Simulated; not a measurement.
The elements of this relaxed trial crystal are hidden behind letters.

```
lattice vectors (Å)
   3.2731   -3.3116    0.0000
   3.2731    3.3116    0.0000
   0.0000    0.0000    5.9393
fractional positions
X 0.0000 0.0000 0.2478
X 0.0000 0.0000 0.7522
X 0.5000 0.5000 0.0000
Z 0.5000 0.5000 0.5000
Q 0.6984 0.3016 0.2460
Q 0.6984 0.3016 0.7540
Q 0.1965 0.1965 0.5000
Q 0.1947 0.1947 0.0000
Q 0.3016 0.6984 0.2460
Q 0.3016 0.6984 0.7540
Q 0.8035 0.8035 0.5000
Q 0.8053 0.8053 0.0000
```

Computed with DFT PBE, scalar-relativistic, plane waves, PAW. Cutoff 420 eV, Γ-centred 8×8×6 mesh (12-atom cell), Gaussian smearing of 0.10 eV, collinear spin.

| Quantity | Value |
| --- | --- |
| Space group | Cmmm (No. 65) |
| Conventional cell | a = 6.546 Å, b = 6.623 Å, c = 5.939 Å |
| Volume per atom | 10.73 Å³ |
| Density | 4.81 g/cm³ |
| Energy over the elements | −2.46 eV/atom |
| Gap on the 8×8×6 mesh of the 12-atom cell | 0 eV (a metal) |
| Net moment per atom | 0.17 μB |

Energies are uncorrected and count from the elements' standard states at the same level.

Q: X is a d-block element of period 4, Z is a d-block element of period 5 and Q is a p-block element of period 2. Which elements are they?

A: X = Ti, Z = Ru, Q = O, so the formula is Ti3RuO8. Density times volume gives a mean mass of 4.81 × 10.73/1.6605 = 31.1 u per atom, and this set has 31.1 u. Ti on a site of symmetry mm2 has 6 O at 1.95–2.00 Å and 2 Ti at 2.94–3.00 Å; around Ru lie 6 O at 1.99–2.00 Å and 2 Ti at 2.97 Å; O on a site of symmetry m is surrounded by 2 Ti at 1.97–2.00 Å and 1 Ru at 2.00 Å; 3 more sites not described. Other sets within the hints have nearly the same mass, so mass alone doesn't settle it; this one was computed.

Another magnetic order may lie lower. A structure relaxed within its symmetry needn't be a true minimum.

Wall times with 12 atoms in the input, where recorded: PBE single point, 19 s; PBE cell relaxation (2 runs), 65 s to 3.7 min each. They ran on 4 threads of Intel Xeon Platinum 8259CL (Skylake/Cascade Lake). Launch command: `dft run input.yaml --threads 4 --pin off --max-ram 8192MiB --backend cpu --events-out ev --progress --plain --runs-dir out`. Each time covers all that its run computed. The hosts were shared with other jobs. The program was a development build.
